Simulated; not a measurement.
## Relaxation of Gd₂TeO₂ (La2O2Te-type structure), step by step

Method: PBE, scalar-relativistic; collinear spin; PAW, 420 eV, Γ-centred 8×8×8 mesh, 0.05 eV Gaussian smearing; PAW files: the program's generated set soft_2.

The start was a prototype's sites filled with these elements; the Crystallography Open Database holds the compound in this structure.

```yaml
crystal:
  lattice:
    - [-1.9841232507, 1.9841232507, 6.3087414039]
    - [1.9841232507, -1.9841232507, 6.3087414039]
    - [1.9841232507, 1.9841232507, -6.3087414039]
  atoms:
    - { symbol: Gd, position: [0.342, 0.342, 0.0], spin: 7.0 }
    - { symbol: Gd, position: [0.658, 0.658, 0.0], spin: 7.0 }
    - { symbol: O, position: [0.75, 0.25, 0.5] }
    - { symbol: O, position: [0.25, 0.75, 0.5] }
    - { symbol: Te, position: [0.0, 0.0, 0.0] }
basis:
  ecutwfc: 420
  ecutrho_ratio: 4
kpoints:
  mp_grid: { grid: [8, 8, 8] }
hamiltonian:
  xc: pbe
scf:
  occupations: { method: gaussian, width: 0.05 }
output:
  forces: true
  stress: true
  eigenvalues: true
  populations: true
magnetization:
  spin_polarized: true
relax:
  f_tol: 0.03
  max_steps: 60
  cell: { stress_tol: 0.3 }
```

Launched as:
```sh
dft run input.yaml --threads 4 --pin off --max-ram 8192MiB --backend cpu --events-out ev --progress --plain --runs-dir out
```

Positions (Å) and forces (eV/Å) at the first step:

```xyz
5
Lattice="-1.984 1.984 6.309 1.984 -1.984 6.309 1.984 1.984 -6.309" Properties=species:S:1:pos:R:3:forces:R:3 pbc="T T T"
Gd    0.000    0.000    4.315    0.000    0.000   -0.664
Gd    0.000    0.000    8.302    0.000    0.000    0.664
O     0.000    1.984    3.154    0.000    0.000    0.000
O     1.984    0.000    3.154    0.000    0.000    0.000
Te    0.000    0.000    0.000    0.000    0.000    0.000
```

Where does the relaxation end?

After 3 further evaluations the energy is 5.1 meV/atom lower and the largest force component 0.003 eV/Å; space group I4/mmm.
```xyz
5
Lattice="-1.991 1.991 6.336 1.991 -1.991 6.336 1.991 1.991 -6.336" Properties=species:S:1:pos:R:3 pbc="T T T"
Gd    0.000    0.000    4.291
Gd    0.000    0.000    8.381
O     0.000    1.991    3.168
O     1.991    0.000    3.168
Te    0.000    0.000    0.000
```

The course:

| step | E − E(end) (meV/atom) | largest force component (eV/Å) | P (GPa) | a (Å) | b (Å) | c (Å) | accepted |
| --- | --- | --- | --- | --- | --- | --- | --- |
| 1 | 5.12 | 0.664 | -0.58 | 6.905 | 6.905 | 6.905 | yes |
| 2 | 14.92 | 1.000 | 0.57 | 7.023 | 7.023 | 7.023 | no |
| 3 | 0.41 | 0.003 | -0.17 | 6.934 | 6.934 | 6.934 | yes |
| 4 | 0.00 | 0.003 | -0.13 | 6.934 | 6.934 | 6.934 | yes |

Late in the path the plane-wave basis is renewed for the changed cell, which shifts energy and pressure at the same geometry (Pulay error), so rows before the renewal hold an offset.

Step 3 in full:

```xyz
5
Lattice="-1.991 1.991 6.336 1.991 -1.991 6.336 1.991 1.991 -6.336" Properties=species:S:1:pos:R:3:forces:R:3 pbc="T T T"
Gd    0.000    0.000    4.291    0.000    0.000    0.003
Gd    0.000    0.000    8.381    0.000    0.000   -0.003
O     0.000    1.991    3.168    0.000    0.000    0.000
O     1.991    0.000    3.168    0.000    0.000    0.000
Te    0.000    0.000    0.000    0.000    0.000    0.000
```

Cost: 44 s on 4 threads of Arm Neoverse V2, with other jobs on the host, peak memory 0.73 GiB.

 Scalar-relativistic only: spin–orbit splittings of the heavy atoms' levels are missing.
